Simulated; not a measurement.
**LaSe (zincblende structure)**

The computed numbers are results of PBE, scalar-relativistic (no spin polarisation) in a plane-wave PAW code at 420 eV, 3×3×3 k-mesh, Gaussian smearing of 0.05 eV; PAW files: the program's generated set soft_2.

```cif
data_structure
_symmetry_space_group_name_H-M 'P 1'
_symmetry_Int_Tables_number 1
_cell_length_a 9.5875
_cell_length_b 9.5875
_cell_length_c 9.5875
_cell_angle_alpha 60.000
_cell_angle_beta 60.000
_cell_angle_gamma 60.000
_cell_volume 623.16
loop_
_atom_site_label
_atom_site_type_symbol
_atom_site_fract_x
_atom_site_fract_y
_atom_site_fract_z
_atom_site_occupancy
La1 La 0.00000 0.00000 0.00000 1
Se1 Se 0.12500 0.12500 0.12500 1
La2 La 0.00000 0.00000 0.50000 1
Se2 Se 0.12500 0.12500 0.62500 1
La3 La 0.00000 0.50000 0.00000 1
Se3 Se 0.12500 0.62500 0.12500 1
La4 La 0.00000 0.50000 0.50000 1
Se4 Se 0.12500 0.62500 0.62500 1
La5 La 0.50000 0.00000 0.00000 1
Se5 Se 0.62500 0.12500 0.12500 1
La6 La 0.50000 0.00000 0.50000 1
Se6 Se 0.62500 0.12500 0.62500 1
La7 La 0.50000 0.50000 0.00000 1
Se7 Se 0.62500 0.62500 0.12500 1
La8 La 0.50000 0.50000 0.50000 1
Se8 Se 0.62500 0.62500 0.62500 1
```

The start was a prototype's sites filled with these elements. The Crystallography Open Database lists the compound in space group Fm-3m (rock salt), so this is a trial structure.

The cell above (space group F-43m at a tolerance of 0.05 Å) comes from a relaxation within its symmetry on a finer mesh. All atoms were then moved at random (spread 0.10 Å) and the cell was relaxed without symmetry.

Problem. Is the structure a local minimum under this test?

Solution. It returns: the energy ends within 0.1 meV/atom of the undisturbed cell and space group F-43m is found again (tolerance 0.05 Å). The test covers only distortions that fit this cell.

No spin–orbit coupling, a notable omission for heavy elements. The k-mesh is coarse, so small energy differences aren't converged.

Wall-clock times with 16 atoms in the input, where recorded: PBE single point, 24 s; PBE cell relaxation, 11 min. They ran on 2 threads of Arm Neoverse V2. Launch command: `dft run input.yaml --threads 2 --pin off --max-ram 2662MiB --backend cpu --events-out ev --progress --plain --runs-dir out`. This isn't a like-for-like benchmark. The hosts were shared with other jobs. The program was a development build.
